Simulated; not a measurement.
Method: DFT PBE, scalar-relativistic, plane waves, PAW. All cells share a 420 eV cutoff and Γ-centred k meshes spaced about 0.3 Å⁻¹ or finer (0.25 for metals, 2π included). These runs have no spin polarisation.

All energies are static (0 K, no zero-point motion).

Two forms of Ti₂GaS₃ were relaxed alike.

A.

```cif
data_structure
_symmetry_space_group_name_H-M 'P-3m1'
_symmetry_Int_Tables_number 164
_cell_length_a 3.5567
_cell_length_b 3.5567
_cell_length_c 9.6571
_cell_angle_alpha 90.000
_cell_angle_beta 90.000
_cell_angle_gamma 120.000
_cell_volume 105.80
loop_
_atom_site_label
_atom_site_type_symbol
_atom_site_symmetry_multiplicity
_atom_site_Wyckoff_symbol
_atom_site_fract_x
_atom_site_fract_y
_atom_site_fract_z
_atom_site_occupancy
Ti1 Ti 2 d 0.33333 0.66667 0.36631 1
Ga1 Ga 1 a 0.00000 0.00000 0.00000 1
S1 S 2 d 0.66667 0.33333 0.21254 1
S2 S 1 b 0.00000 0.00000 0.50000 1
```

B.

```cif
data_structure
_symmetry_space_group_name_H-M 'P-3m1'
_symmetry_Int_Tables_number 164
_cell_length_a 3.4633
_cell_length_b 3.4633
_cell_length_c 22.3716
_cell_angle_alpha 90.000
_cell_angle_beta 90.000
_cell_angle_gamma 120.000
_cell_volume 232.39
loop_
_atom_site_label
_atom_site_type_symbol
_atom_site_symmetry_multiplicity
_atom_site_Wyckoff_symbol
_atom_site_fract_x
_atom_site_fract_y
_atom_site_fract_z
_atom_site_occupancy
Ti1 Ti 2 d 0.66667 0.33333 0.22747 1
Ti2 Ti 2 d 0.33333 0.66667 0.35321 1
Ga1 Ga 2 c 0.00000 0.00000 0.05961 1
S1 S 2 c 0.00000 0.00000 0.28906 1
S2 S 2 d 0.33333 0.66667 0.16144 1
S3 S 2 d 0.66667 0.33333 0.41507 1
```

Task: Which would you expect to be lower, and how large is the difference?

Result: A is lower, by 14 meV/atom. A has Ti and Ga ordered on rock salt sites, space group P-3m1 (No. 164), 17.6 Å³/atom and no gap on its mesh; B has space group P-3m1 (No. 164), 19.4 Å³/atom and no gap. Counting S atoms around Ga and Ti (those within 1.25 times the shortest such distance or 1.15 times the sum of covalent radii; the shortest distance is added where it is long for a bond), A has Ti 6, Ga 6 from 2.9 Å and B has Ti 6, Ga 3 from 3.0 Å. In A, around Ti lie 6 S at 2.43–2.53 Å; Ga is surrounded by 6 S at 2.90 Å; S on a site of symmetry 3m is surrounded by 3 Ti at 2.53 Å and 3 Ga at 2.90 Å; 1 more site not described. In B, around Ti on its first site lie 6 S at 2.43–2.49 Å; around Ga lie 1 Ga at 2.67 Å, 3 S at 3.03 Å and 6 Ga at 3.46 Å; around S on its first site lie 6 Ti at 2.43–2.46 Å; 3 more sites not described. Both come from trial cells of a structure search, whose lowest cell (P-6m2, 17.3 Å³/atom) lies 58 meV/atom below the lower of the two.

For metals, differences of a few meV/atom aren't resolved. No dispersion correction is applied, so the spacing and binding between layers, chains or molecules are poorly described (P-3m1 at 19.4 Å³/atom), and this can change margins and order among such cells. In P-3m1 at 17.6 Å³/atom an odd number of electrons in the primitive cell allows no gap without spin; a larger cell or a magnetic state could open one. Trial moments fell under 0.15 μB along the way in P-3m1; another start might hold them. Cells relaxed within their symmetry can be saddle points. Some structure types and database cells were kept out of the candidates from the start, so a known form may be missing.

Cost: 5 of the runs behind this (PBE cell relaxation; inputs of 6 to 12 atoms) needed 52 s to 4 min of wall time each (median 87 s), on one thread of Intel Xeon at 2.7 GHz. Launch command: `dft run input.yaml --threads 1 --pin off --max-ram 2560MiB --backend cpu --events-out ev --progress --plain --runs-dir out`. The hosts were shared, and the program was a development build.
